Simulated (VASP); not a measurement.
Input of a VASP 6.6.1 run:

INCAR

```
SYSTEM = SrTe
ALGO = Normal
EDIFF = 1E-6
ENCUT = 520
GGA = PE
ISIF = 2
ISMEAR = -1
LASPH = .TRUE.
LCHARG = .FALSE.
LREAL = .FALSE.
LWAVE = .FALSE.
NBANDS = 15
NELM = 100
PREC = Accurate
SIGMA = 0.02
```

File KPOINTS:

```
k-points
0
G
  6 6 6
  0 0 0
```

The input POSCAR:

```
SrTe
1.0
    0.0232801987      3.7248317955      3.7248317955
    3.7248317955      0.0232801987      3.7248317955
    3.7481119942      3.7481119942      0.0000000000
Sr Te
1 1
Direct
    0.0013741015      0.0013741015     -0.0013741015
    0.2486258985      0.2486258985      0.2513741015
```

Potentials or basis: VASP PAW PBE potentials, release 64 (Sr_sv, Te).

Run with:

```bash
$ cat potpaw_PBE.64/Sr_sv/POTCAR potpaw_PBE.64/Te/POTCAR > POTCAR
$ mpirun -np 1 vasp_std > vasp.out
```

Predict the pressure.

0.2 GPa.

What does it give for the band gap on the k mesh?

2.74 eV, indirect (least direct gap 2.89 eV).

Stress tensor (GPa, compression positive):
```
 0.23 -0.06  0.00
-0.06  0.23  0.00
 0.00  0.00  0.23
```

Caveat: spin-orbit coupling is left out, which moves the levels of the heavy elements. A k mesh can miss the band edges.

Time and hardware: the PBE single point behind this (2 atoms in its input) took 25 s (wall time) on one MPI rank of Intel Xeon 6975P-C (Granite Rapids). The host was shared, so the time is rough.
